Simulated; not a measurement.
Computed with an electronic-structure code, DFT PBE, scalar-relativistic, plane waves, PAW. All cells share a 420 eV cutoff and Γ-centred k meshes spaced about 0.3 Å⁻¹ or finer (0.25 for metals, 2π included). No spin polarisation.

These are static total energies at zero pressure.

Two relaxed structures of CdSn5O:

A.

```
CELL_PARAMETERS angstrom
-3.45397 3.45397 3.97490
3.45397 -3.45397 3.97490
3.45397 3.45397 -3.97490
ATOMIC_POSITIONS crystal
Cd 0.25000 0.75000 0.50000
Sn 0.76287 0.76287 0.52573
Sn 0.23713 0.23713 0.47427
Sn 0.23713 0.76287 0.00000
Sn 0.76287 0.23713 0.00000
Sn 0.75000 0.25000 0.50000
O 0.00000 0.00000 0.00000
```

B.

```
CELL_PARAMETERS angstrom
3.77541 0.00000 0.00000
0.00000 3.77541 0.00000
0.00000 0.00000 24.38104
ATOMIC_POSITIONS crystal
Cd 0.00000 0.50000 0.46555
Cd 0.50000 0.00000 0.53445
Sn 0.50000 0.00000 0.04924
Sn 0.00000 0.50000 0.95076
Sn 0.00000 0.50000 0.15509
Sn 0.50000 0.00000 0.22801
Sn 0.00000 0.50000 0.30377
Sn 0.50000 0.00000 0.39358
Sn 0.50000 0.00000 0.84491
Sn 0.00000 0.50000 0.77199
Sn 0.50000 0.00000 0.69623
Sn 0.00000 0.50000 0.60642
O 0.50000 0.50000 0.00000
O 0.00000 0.00000 0.00000
```

**Question.** Which would you expect to be lower, and how large is the difference?

**Answer.** B is lower, by 144 meV/atom. A has space group I-4m2 (No. 119), 27.1 Å³/atom and no gap on its mesh; B has space group P4/nmm (No. 129), 24.8 Å³/atom and no gap. The denser one is the lower, and pressure would at first widen the difference. In A, Cd is surrounded by 8 Sn at 3.15 Å; around Sn on a site of symmetry 2 lie 1 O at 2.32 Å, 2 Cd at 3.15 Å and 4 Sn at 3.15–3.28 Å; O has 4 Sn at 2.32 Å; 1 more site not described. In B, around Cd lie 4 Cd at 3.15 Å, 4 Sn at 3.19 Å, 1 Sn at 3.43 Å, 4 Cd at 3.78 Å and 1 Sn at 3.94 Å; Sn on its first site is surrounded by 4 O at 2.24 Å; around O lie 4 Sn at 2.24 Å and 4 O at 2.67 Å; 4 more sites not described. Both come from trial cells of a structure search.

Cells relaxed within their symmetry can be saddle points.

Cost: of two of the runs behind this (PBE cell relaxation; inputs of 7 to 14 atoms), the shorter took 11 min of wall time and the longer 12 min, on one thread of Intel Xeon at 2.5 GHz (Skylake/Cascade Lake). Launch command: `dft run input.yaml --threads 1 --pin off --max-ram 2560MiB --backend cpu --events-out ev --progress --plain --runs-dir out`. The hosts were shared, and the program was a development build.
